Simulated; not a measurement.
**MoN: frozen-core PAW against all-electron methods**

```
CELL_PARAMETERS angstrom
2.97150 0.00000 0.00000
-1.48575 2.57340 0.00000
0.00000 0.00000 6.21793
ATOMIC_POSITIONS crystal
Mo 0.33333 0.66667 0.02858
Mo 0.66667 0.33333 0.52858
N 0.33333 0.66667 0.34742
N 0.66667 0.33333 0.84742
```

Atom numbers follow the list: Mo1, Mo2, N3, N4.

The structure comes from a relaxation in the same program, started in the wurtzite type, and has space group P6_3mc. Whether it is a known phase or the ground state wasn't checked.

Methods: DFT, PBE, PAW with the program's default frozen-core files, scalar-relativistic; DFT, PBE, all-electron PAW with datasets made for the crystal, scalar-relativistic; DFT, PBE, all-electron LAPW, scalar-relativistic.

For PAW: a Γ-centred 13×13×7 k mesh, Fermi–Dirac smearing of 0.05 eV, cutoff 420 eV, no spin polarisation. The crystal-made all-electron datasets (AE datasets) take a cutoff of 440 eV at this cell. LAPW targets a basis error of 0.5 meV/atom. The runs share mesh, smearing and spin set-up. Plane-wave (PAW) pressures include the program's estimate of the Pulay term.

Stress and pressure are positive in compression.

Spin–orbit coupling is left out, which moves gradients at and beside heavy atoms by some per cent and at worst by a factor of two.

In a metal, gradients converge slowly with the k mesh: the values move by tens of per cent from one mesh to another, at times in sign, so only the comparison on one mesh counts.

Levels count from the Fermi level.

| quantity | PAW | AE datasets | LAPW |
| --- | --- | --- | --- |
| pressure (GPa) | 0.00 | -0.01 | -0.02 |
| highest filled level at L (eV) | -1.666 | -1.667 | -1.667 |
| lowest empty level at L (eV) | 1.021 | 1.022 | 1.022 |
| highest filled level at H (eV) | -0.480 | -0.480 | -0.480 |
| lowest empty level at H (eV) | 2.175 | 2.176 | 2.176 |
| field gradient Vzz at Mo1 (10²¹ V/m²) | -2.46 | -2.55 | – |
| field gradient Vzz at N3 (10²¹ V/m²) | -1.11 | -1.15 | – |

PAW's pressure differs from the LAPW value by about 0.01 GPa or less. Datasets made for the crystal and LAPW share parts of one code, so their agreement isn't an independent check.

Timing: 3 timed runs behind this (inputs of 4 atoms) took 50 s to 4.5 min of wall time each, on one thread (processor not recorded). Launch command: `dft run input.yaml --threads 1 --pin off --max-ram 3072MiB --backend cpu --events-out ev --progress --plain --runs-dir out`. The program was a development build.
